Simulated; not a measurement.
GaBSb2, ordered on the zincblende lattice (I-42d) with 8 atoms a cell was put through the program (plane waves). The cell was relaxed beforehand with r2SCAN.

The cell:
```xyz
8
Lattice="-2.8641 2.8641 5.5815 2.8641 -2.8641 5.5815 2.8641 2.8641 -5.5815" Properties=species:S:1:pos:R:3 pbc="T T T"
B     0.0000    0.0000    0.0000
Sb    1.1594    1.4321    1.3954
B     0.0000    2.8641    2.7907
Sb    1.4321   -1.7047    4.1861
Ga    0.0000    0.0000    5.5815
Sb    1.7047    1.4321    6.9768
Ga    2.8641    0.0000    2.7907
Sb   -1.4321    1.7047    4.1861
```

Main lines of the log:
```
scf.n_extra_bands = 6 over 46 filled bands (N_el = 92.0): the run solves 52 bands
Functional definition: PBE
  parameter kappa = 0.804
  parameter beta = 0.06672455060314922
  exchange = pbe_x(kappa = kappa, mu = beta*pi^2/3)
  correlation = pbe_c(beta = beta)
Crystal: 8 atoms, lattice volume = 183.143 Å³
Basis set: ecut = 420 eV, 3651 PW (Γ)
Bands: 52, of which v1, the nominal top of the filled ones, is band 46 counted from 1 (45 counted from 0)
Symmetry: 8 space group operations
Space group: I-42d (ITA 122)
k-points: 30 of 216 (time reversal used)
preconditioner: auto → Resta (q_TF=auto, 2.433 Å⁻¹)  ε∞=4.0  [insulator: Δε(μ)=0.392 eV  σ=0.020 eV  ℏωp=19.8 eV]
Free energy (F): -33814.361276 eV
Fermi energy:    9.301776 eV
--- Per-component energies (eV) ---
  E_band       = -795.408640
  E_kinetic    = 1152.664911
  E_local      = -10865.540660
  E_nonlocal   = 2326.605512
  E_hartree    = 4990.928077
  E_xc         = -754.247542
  E_vxc        = -575.059491
  E_paw        = -22441.967054
  E_vpaw       = -2815.961656
  E_ewald      = -8222.804293
  E_smearing   = -0.000001
--- Forces (eV/Å), atoms counted from 1 ---
  atom   1  B       0.00000      0.00000      0.00000
  atom   2  Sb    -0.16584      0.00000      0.00000
  atom   3  B       0.00000      0.00000      0.00000
  atom   4  Sb      0.00000    -0.16584      0.00000
  atom   5  Ga      0.00000      0.00000      0.00000
  atom   6  Sb      0.16584      0.00000      0.00000
  atom   7  Ga      0.00000      0.00000      0.00000
  atom   8  Sb      0.00000      0.16584      0.00000
--- Stress (GPa, compression-positive) ---
        1.730655       0.000000       0.000000
        0.000000       1.730655       0.000000
        0.000000       0.000000       1.527378
  P = ⅓ Tr σ = 1.6629 GPa (16.629 kbar)
--- Band table (eV; the first three rows and the last of 30) ---
  k-point 0: bands = […, 5.1744, 6.3222, 6.3222, 9.0864, 9.1047, 9.1047, 9.5319, 10.0722, 10.2256, 11.6560, …]
  k-point 1: bands = […, 5.6700, 6.4330, 6.6164, 7.3273, 8.2645, 8.9382, 9.9923, 11.0841, 11.2574, 11.7894, …]
  k-point 2: bands = […, 6.3007, 6.5614, 6.9353, 7.3051, 7.5925, 8.4445, 10.5922, 11.1013, 11.2938, 11.4314, …]
  k-point 29: bands = […, 6.3457, 6.3457, 6.9412, 6.9412, 7.4509, 7.4509, 9.7967, 9.7967, 10.3718, 10.3718, …]
```

Task: Reconstruct the input, leaving the band path aside.

Result:
```yaml
crystal:
  # lattice and atoms as above
kpoints:
  mp_grid: { grid: [6, 6, 6] }
hamiltonian:
  xc: pbe
scf:
  occupations: { method: fermi_dirac, width: 0.02 }
  n_extra_bands: 6
output:
  forces: true
  stress: true
  eigenvalues: true
```
A single point prints forces and stress when the output block asks for them. Not every key shows in the log; this is the file that was used.

Command: `dft run input.yaml --threads 4 --pin off --max-ram 6451MiB --backend cpu --events-out ev --progress --plain --runs-dir out`. Wall time 28 s on 4 threads of Intel(R) Xeon(R) Processor @ 2.50GHz (Skylake/Cascade Lake), with other jobs on the host, load about 0.7 per core; peak host memory 0.88 GiB.

The calculation is spin-unpolarised, and the structure need not be a phase that has been made.

Spin-orbit coupling is left out, which matters wherever the heavy atoms make up the band edges.
